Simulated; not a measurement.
LiAlO₂ as one 4-atom ordering (R-3m) on the rocksalt lattice at its r2SCAN geometry, run at 2 levels of theory. The calculation is spin-unpolarised, and the structure need not be a phase that has been made.

The PBE0 input:
```yaml
crystal:
  lattice:
    - [1.39832553, 0.8073236211, 4.7201814179]
    - [-1.39832553, 0.8073236211, 4.7201814179]
    - [0.0, -1.6146472423, 4.7201814179]
  atoms:
    - { symbol: Li, position: [1.0, 0.0, 0.0] }
    - { symbol: Al, position: [0.5, 0.5, 0.5] }
    - { symbol: O, position: [0.2384574646, 0.2384574646, 0.2384574646] }
    - { symbol: O, position: [0.7615425354, 0.7615425354, 0.7615425354] }
kpoints:
  mp_grid: { grid: [8, 8, 8] }
  band_path:
    path:
      - [0.0, 0.0, 0.0]
      - [0.5, 0.5, 0.5]
      - [0.8138309954, 0.1861690046, 0.5]
      - [0.5, -0.1861690046, 0.1861690046]
      - [0.5, 0.0, 0.0]
      - [0.3430845023, -0.3430845023, 0.0]
      - [0.6569154977, 0.0, 0.3430845023]
      - [0.5, 0.0, 0.5]
      - [-0.088542, 0.0, 0.088542]
    npoints: 1
hamiltonian:
  xc: pbe0
scf:
  occupations: { method: fixed }
  n_extra_bands: 5
output:
  forces: true
  stress: true
  eigenvalues: true
```

Main results, then, where recorded, the levels near the gap in eV from the Fermi energy (columns number the bands from 0), one row a point of the path (Γ, T, H₂, H₀, L, S₀, S₂, F, Γ–S₀ (0.26)):
```
Crystal: 4 atoms, lattice volume = 31.972 Å³
Symmetry: 12 space group operations
Space group: R-3m (ITA 166)
```
```
Basis set: ecut = 420 eV, 639 PW (Γ), FFT grids on a1−a3, a2−a3, a3
k-points: 65 of 512
hybrid outer 1: dexx = +6.615e-3 eV, tail = 1.11e-5 eV
hybrid outer 2: dexx = +1.243e-7 eV, tail = 8.64e-9 eV, Δε = 1.87e-3 eV, ΔF = 1.60e-3 eV/Å
hybrid SCF converged: 2 outer / 9 inner (+2 warm-up)
Free energy (F): -1883.676445 eV
Fermi energy:    4.831570 eV
--- Forces (eV/Å), atoms counted from 1 ---
  atom   1  Li      0.00000      0.00000      0.00000
  atom   2  Al      0.00000      0.00000      0.00000
  atom   3  O       0.00000      0.00000    -0.04766
  atom   4  O       0.00000      0.00000      0.04766
--- Stress (GPa, compression-positive) ---
       -0.875255       0.000000       0.000000
        0.000000      -0.875255       0.000000
        0.000000       0.000000      -0.300888
  P = ⅓ Tr σ = -0.6838 GPa (-6.838 kbar)
```
```tsv
band_4	band_5	band_6	band_7	band_8	band_9	band_10	band_11
-0.985	-0.985	-0.145	-0.075	-0.075	9.212	11.064	17.231
-1.784	-0.931	-0.931	-0.148	-0.148	10.242	11.587	15.575
-4.724	-4.309	-3.050	-1.197	-1.090	13.320	13.751	15.540
-4.724	-4.309	-3.050	-1.197	-1.090	13.320	13.751	15.540
-4.931	-2.043	-2.028	-2.028	-1.052	12.368	13.931	14.133
-4.665	-4.438	-3.122	-1.175	-1.119	13.345	13.880	15.590
-4.665	-4.438	-3.122	-1.175	-1.119	13.345	13.880	15.590
-5.619	-2.260	-1.856	-0.767	-0.650	10.891	12.678	14.040
-2.343	-1.555	-1.013	-0.333	0.033	10.284	12.277	16.956
```

With PBE0 the valence top lies at Γ–S₀ (0.26 of the way from Γ) and the conduction bottom at Γ, 9.18 eV higher; the smallest vertical gap, at Γ, is 9.29 eV.

Hartree-Fock. Against the first input these blocks differ (the band path and keys that only write files left aside):
```yaml
hamiltonian:
  xc: hf
```

```
Basis set: ecut = 420 eV, 639 PW (Γ), FFT grids on a1−a3, a2−a3, a3
k-points: 65 of 512
hybrid outer 1: dexx = +3.139e-1 eV, tail = 2.08e-3 eV
hybrid outer 2: dexx = +8.690e-5 eV, tail = 6.49e-6 eV, Δε = 1.68e-2 eV, ΔF = 6.41e-3 eV/Å
hybrid outer 3: dexx = +8.512e-7 eV, tail = 3.11e-8 eV, Δε = 1.66e-3 eV, ΔF = 2.72e-3 eV/Å
hybrid SCF converged: 3 outer / 17 inner (+3 warm-up)
Free energy (F): -1855.324323 eV
Fermi energy:    0.914805 eV
--- Forces (eV/Å), atoms counted from 1 ---
  atom   1  Li      0.00000      0.00000      0.00000
  atom   2  Al      0.00000      0.00000      0.00000
  atom   3  O       0.00000      0.00000    -0.57842
  atom   4  O       0.00000      0.00000      0.57842
--- Stress (GPa, compression-positive) ---
       -4.465311       0.000000       0.000000
        0.000000      -4.465311       0.000000
        0.000000       0.000000      -4.281501
  P = ⅓ Tr σ = -4.4040 GPa (-44.040 kbar)
```
```tsv
band_4	band_5	band_6	band_7	band_8	band_9	band_10	band_11
-1.094	-1.094	-0.134	0.000	0.000	17.928	19.746	26.622
-1.984	-1.024	-1.024	-0.092	-0.092	19.108	20.405	24.348
-5.381	-4.863	-3.412	-1.396	-1.284	21.884	22.477	25.185
-5.381	-4.863	-3.412	-1.396	-1.284	21.884	22.477	25.185
-5.636	-2.365	-2.323	-2.261	-1.170	21.108	22.876	22.880
-5.291	-5.036	-3.494	-1.375	-1.312	21.902	22.640	25.291
-5.291	-5.036	-3.494	-1.375	-1.312	21.902	22.640	25.291
-6.420	-2.576	-2.170	-0.847	-0.781	19.415	21.277	22.809
-2.591	-1.680	-1.082	-0.307	0.041	19.051	21.094	26.279
```

Hartree-Fock gives an indirect gap of 17.89 eV, from Γ–S₀ (0.26 of the way from Γ) to Γ; the least direct gap is 17.93 eV at Γ. With the atoms held, the mean pressure is -4.4 GPa (compression positive). The stress of a hybrid is loosely converged here.

Totals of different functionals can't be compared.

Cost: 5 timed runs behind this (inputs of 4 atoms) needed 4.2 s to 4.2 min of wall time each (median 39 s), on 2 threads of Arm Neoverse N1. For example: PBE band structure, 4.2 s; r2SCAN relaxation, 36 s; PBE relaxation, 39 s; PBE0 single point, 3.9 min. Launch command: `dft run input.yaml --threads 2 --pin off --max-ram 2211MiB --backend cpu --events-out ev --progress --plain --runs-dir out`. The times give a sense of scale, and aren't a controlled comparison. The hosts were shared, and the program was a development build.
